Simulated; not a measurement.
Ribbons are cut from the relaxed ZnS monolayer (P3m1, bond 2.21 Å, gap on the mesh 2.64 eV); N counts dimer lines (armchair) or zigzag chains, and the edge energy is per length, the mean of both edges over the sheet. Caps count from half an H2 molecule.

All numbers below come from DFT PBEsol, scalar-relativistic, plane waves, PAW.

Cutoff 420 eV, Gaussian smearing of 0.05 eV, energies at zero smearing, symmetry of each start kept, collinear spin where a moment is listed.

| start | atoms | k mesh | edge energy (eV/Å) | period (Å) | gap on the mesh (eV) | highest filled level or Fermi level under vacuum (eV) | size of the moment (μB per cell) |
| --- | --- | --- | --- | --- | --- | --- | --- |
| zigzag, N = 3 with H caps, edge spins started parallel* | 8 | 1×1×14 | 0.156 | 3.704 | 2.70 | 5.67 | 0.00 |
| zigzag, N = 3 with H caps* | 8 | 1×1×14 | 0.156 | 3.705 | 2.69 | 5.67 | - |

A dash: not computed, or not clear enough to read.

* ends far from its start.

Edges run without spin may have a lower magnetic state.

Cost: 2 runs of about 92 core-minutes in all, on Arm Neoverse V1 (shared hosts).